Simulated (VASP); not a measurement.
From VASP inputs to the unnamed code: CsBr (strained CsCl)

INCAR

```
METAGGA = R2SCAN
PREC = Accurate
ISIF = 2
IBRION = -1
ISMEAR = 0
NBANDS = 15
ENCUT = 520
SIGMA = 0.01
LCHARG = .FALSE.
ALGO = Normal
NELM = 120
LASPH = .TRUE.
NSW = 0
LREAL = .FALSE.
LWAVE = .FALSE.
EDIFF = 1E-7
```

KPOINTS

```
KPOINTS created by Atomic Simulation Environment
0
Gamma
6 6 6
0 0 0
```

KPOINTS_OPT

```
special points
4
Reciprocal
0.0000000000 0.0000000000 0.0000000000 1
0.0000000000 0.5000000000 0.0000000000 1
0.5000000000 0.5000000000 0.0000000000 1
0.5000000000 0.5000000000 0.5000000000 1
```

POSCAR

```
Cs Br
 1.0000000000000000
     4.5478731989999996    0.0000000000000000    0.0000000000000000
     0.0000000000000000    4.5478731989999996    0.0000000000000000
     0.0000000000000000    0.0000000000000000    4.5478731989999996
 Cs  Br
   1   1
Cartesian
  0.0000000000000000  0.0000000000000000  0.0000000000000000
  2.2739365995000003  2.2739365995000003  2.2739365995000003
```

VASP ran with the recommended PBE PAW datasets (16 valence electrons in the cell).

Write an unnamed-code input for this cell and level of theory.



```yaml
crystal:
  lattice:
    - [4.547873199, 0.0, 0.0]
    - [0.0, 4.547873199, 0.0]
    - [0.0, 0.0, 4.547873199]
  atoms:
    - { symbol: Cs, position: [0.0, 0.0, 0.0] }
    - { symbol: Br, position: [0.5, 0.5, 0.5] }
kpoints:
  mp_grid: { grid: [6, 6, 6] }
  band_path:
    path: [[0.0, 0.0, 0.0], [0.0, 0.5, 0.0], [0.5, 0.5, 0.0], [0.5, 0.5, 0.5]]
    npoints: 1
hamiltonian:
  xc: r2scan
scf:
  occupations: { method: fixed }
  n_extra_bands: 4
output:
  forces: true
  stress: true
  eigenvalues: true
```

Other inputs would serve too.

|  | VASP | unnamed code |
| --- | --- | --- |
| gap between bands v and c | 4.59 eV | 4.60 eV |
| least direct gap | 4.63 eV | 4.64 eV |
| pressure | -1.6 GPa | -1.6 GPa |

Datasets and cutoffs are each program's own. VASP's cell holds 16 valence electrons and the unnamed code's 16. The unnamed code's stress includes a Pulay correction; VASP's doesn't.

Timing: the r2SCAN single point behind this (2 atoms in its input) needed 85 s on one MPI rank of Intel Xeon Platinum 8488C. Command: `mpirun -np 1 vasp_std`. The host was shared, so the time is rough.
